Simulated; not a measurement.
## Zone-centre phonons of In₂PN: input and output

Computed with DFT PBE, scalar-relativistic, plane waves, PAW.

Launched with:
```bash
dft run input.yaml --threads 2 --pin off --max-ram 7168MiB --backend cpu --events-out ev --progress --plain --runs-dir out
```

Input (bare energies are in eV):
```yaml
crystal:
  lattice:
    - [3.8756046834, 0.0, 0.0]
    - [-1.9378023417, 3.3563721109, 0.0]
    - [0.0, 0.0, 6.4553353016]
  atoms:
    - { symbol: In, position: [0.0, 0.0, 0.5373179016] }
    - { symbol: In, position: [0.6666666667, 0.3333333333, -0.0322431182] }
    - { symbol: P, position: [0.6666666667, 0.3333333333, 0.3685612367] }
    - { symbol: "N", position: [0.0, 0.0, 0.8763659798] }
basis:
  ecutwfc: 420
kpoints:
  mp_grid: { grid: [12, 12, 8] }
hamiltonian:
  xc: pbe
scf:
  occupations: { method: fermi_dirac, width: 0.15 }
output:
  eigenvalues: true
phonons:
  method: dfpt
  eigenvectors: true
```

The end of the output:
```
--- Phonons (Γ-DFPT): 8 representative perturbations + reference, on 320 of 1152 k-points (Σ response iterations 25) ---
  k mesh reduced under 2 symmetry operations, with k and −k counted as one. Each operation leaves every solved perturbation unchanged. A smaller set is not used because it would not reduce the number of displacements ...
  ASR residual: 5.972e-5 → 0.000e0 eV/Å²; symmetrization residual: 1.654e-5 eV/Å²
  ASR residual per site (eV/Å²): 5.43e-5 5.97e-5 2.55e-5 3.27e-5
  Γ frequencies (cm⁻¹): 0.00 0.00 0.00 61.07 61.07 168.43 304.34 304.34 316.10 327.95 327.95 467.78
  non-analytic LO–TO correction: not included (Born effective charges unavailable; polar crystals: no LO–TO splitting at Γ)
```

The run took 6.6 min on 2 threads of Arm Neoverse V1, with other jobs on the host, peak memory 2.3 GiB.

The cell was built by swapping an element in a database structure (itself possibly hypothetical) and relaxing; it need not be the stable form of this composition. In a metal, frequencies and elastic constants depend on the k mesh and the smearing, soft modes and shear constants most. Spin polarisation was left out, and a magnetic state may lie lower. A semilocal functional can close a gap that the real compound has.